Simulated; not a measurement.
**LaBi: the cell at several levels of theory**

One table from this session's results is given with a row withheld; the runs are named, their logs left out.

Program: an electronic-structure code. PAW datasets, plane waves, zero pressure. Simulation only: spin-unpolarised, and no claim that this is the phase found in nature.

## The system as given

Space group F-43m (No. 216), cubic; conventional cell a = 8.007 Å, 64.17 Å³ an atom. Around La lie 4 Bi at 3.47 Å; around Bi lie 4 La at 3.47 Å.

Coordinates:

```cif
data_structure
_symmetry_space_group_name_H-M 'F-43m'
_symmetry_Int_Tables_number 216
_cell_length_a 8.0072
_cell_length_b 8.0072
_cell_length_c 8.0072
_cell_angle_alpha 90.000
_cell_angle_beta 90.000
_cell_angle_gamma 90.000
_cell_volume 513.38
loop_
_atom_site_label
_atom_site_type_symbol
_atom_site_symmetry_multiplicity
_atom_site_Wyckoff_symbol
_atom_site_fract_x
_atom_site_fract_y
_atom_site_fract_z
_atom_site_occupancy
La1 La 4 a 0.00000 0.00000 0.00000 1
Bi1 Bi 4 d 0.25000 0.25000 0.75000 1
```

The first run:

input.yaml

```yaml
crystal:
  lattice:
    - [0.0, 4.0035777067, 4.0035777067]
    - [4.0035777067, 0.0, 4.0035777067]
    - [4.0035777067, 4.0035777067, 0.0]
  atoms:
    - { symbol: La, position: [0.0, 0.0, 0.0] }
    - { symbol: Bi, position: [0.25, 0.25, 0.25] }
kpoints:
  mp_grid: { grid: [6, 6, 6] }
hamiltonian:
  xc: pbe
scf:
  occupations: { method: fermi_dirac, width: 0.02 }
relax:
  f_tol: 0.005
  cell: {}
output:
  write_density: true
  write_potential: true
  elf: true
  volumetric_format: npy
```

Command:

```console
dft run input.yaml --threads 2 --pin off --max-ram 2211MiB --backend cpu --events-out ev --progress --plain --runs-dir out
```

Among the steps run: Relaxing with PBE; r2SCAN: cell and atoms; Relaxing with PBEsol; LDA: cell and atoms; Relaxing with HSE06.

One table of the session follows, with a row left open; its other results are not shown here.

It belongs to the step «The cells side by side». 

| level | a (Å) | volume (Å³/atom) |
| --- | --- | --- |
| PBE | 7.408 | 50.818 |
| r2SCAN | 7.388 | 50.408 |
| PBEsol | 7.298 | 48.591 |
| LDA | 7.229 | 47.217 |
| HSE06 | ? | ? |

**Question.** Estimate the row for HSE06.

**Answer.** a (Å): 7.376; volume (Å³/atom): 50.166. In the column «a (Å)» it lies between PBEsol (7.298) and r2SCAN (7.388).

The volume runs from LDA (least) to PBE (most), a spread of 7.6 %, or 2.5 % in length if all axes shared it alike. The meshes differ: PBE 6×6×6, r2SCAN 6×6×6, PBEsol 6×6×6, LDA 6×6×6, HSE06 4×4×4.

Wall times with 2 atoms in the input: PBEsol relaxation, 6.2 s; LDA relaxation, 9.1 s; PBE relaxation, 13 s; r2SCAN relaxation, 16 s; HSE06 relaxation, 76 s. They ran on 2 threads of Arm Neoverse V1. The times give a sense of scale, and aren't a controlled comparison. The hosts were shared with other jobs. The program was a development build.
